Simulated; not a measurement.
Computed with an electronic-structure code, DFT PBE, scalar-relativistic, plane waves, PAW. All cells share a 420 eV cutoff and Γ-centred k meshes spaced about 0.3 Å⁻¹ or finer (0.25 for metals, 2π included). No spin polarisation in the final relaxations.

All energies are static (0 K, no zero-point motion). All come from trial cells, and lower structures may exist.

Question: These unrelaxed guesses for TaGe4Pt are each relaxed within their symmetry. Order them by the energy at which they end, lowest first.
A.

```
CELL_PARAMETERS angstrom
4.17736 0.00000 0.00000
0.00000 4.17736 0.00000
0.00000 0.00000 6.69986
ATOMIC_POSITIONS crystal
Ta 0.00000 0.00000 0.50000
Ge 0.00000 0.50000 0.25175
Ge 0.50000 0.00000 0.74825
Ge 0.00000 0.50000 0.74825
Ge 0.50000 0.00000 0.25175
Pt 0.50000 0.50000 0.50000
```

B.

```
CELL_PARAMETERS angstrom
4.67500 -1.61000 0.00000
4.67500 1.61000 0.00000
-3.89800 0.00000 6.97465
ATOMIC_POSITIONS crystal
Ta 0.15700 0.15700 0.19600
Ge 0.40600 0.40600 0.10700
Ge 0.14000 0.14000 0.52600
Ge 0.86000 0.86000 0.47400
Ge 0.59400 0.59400 0.89300
Pt 0.84300 0.84300 0.80400
```

C.

```
CELL_PARAMETERS angstrom
3.35000 0.00000 0.00000
0.00000 3.35000 0.00000
0.00000 0.00000 9.36000
ATOMIC_POSITIONS crystal
Ta 0.00000 0.00000 0.00000
Ge 0.00000 0.00000 0.66700
Ge 0.50000 0.50000 0.83300
Ge 0.00000 0.00000 0.33300
Ge 0.50000 0.50000 0.16700
Pt 0.50000 0.50000 0.50000
```

D.

```
CELL_PARAMETERS angstrom
-3.15000 3.15000 2.64500
3.15000 -3.15000 2.64500
3.15000 3.15000 -2.64500
ATOMIC_POSITIONS crystal
Ta 0.00000 0.00000 0.00000
Ge 0.41000 0.59000 0.50000
Ge 0.09000 0.91000 0.50000
Ge 0.91000 0.41000 0.82000
Ge 0.59000 0.09000 0.18000
Pt 0.50000 0.50000 0.00000
```

Answer: B (ends in Cm, 0 meV/atom), C (ends in P4/mmm, 16 meV/atom), D (ends in I422, 37 meV/atom), A (ends in P4/mmm, 54 meV/atom).

These runs have no spin–orbit coupling, which can matter for Pt and Ta. Cells relaxed within their symmetry can be saddle points. Some candidate types were left out of the draw beforehand, so a known form may be missing.

Run times: 8 of the runs behind this (PBE cell relaxation; inputs of 6 atoms) needed 33 s to 14 min of wall time each (median 86 s), on one thread of Intel Xeon at 2.7 GHz. Launch command: `dft run input.yaml --threads 1 --pin off --max-ram 2560MiB --backend cpu --events-out ev --progress --plain --runs-dir out`. The hosts were shared with other jobs. The program was a development build.
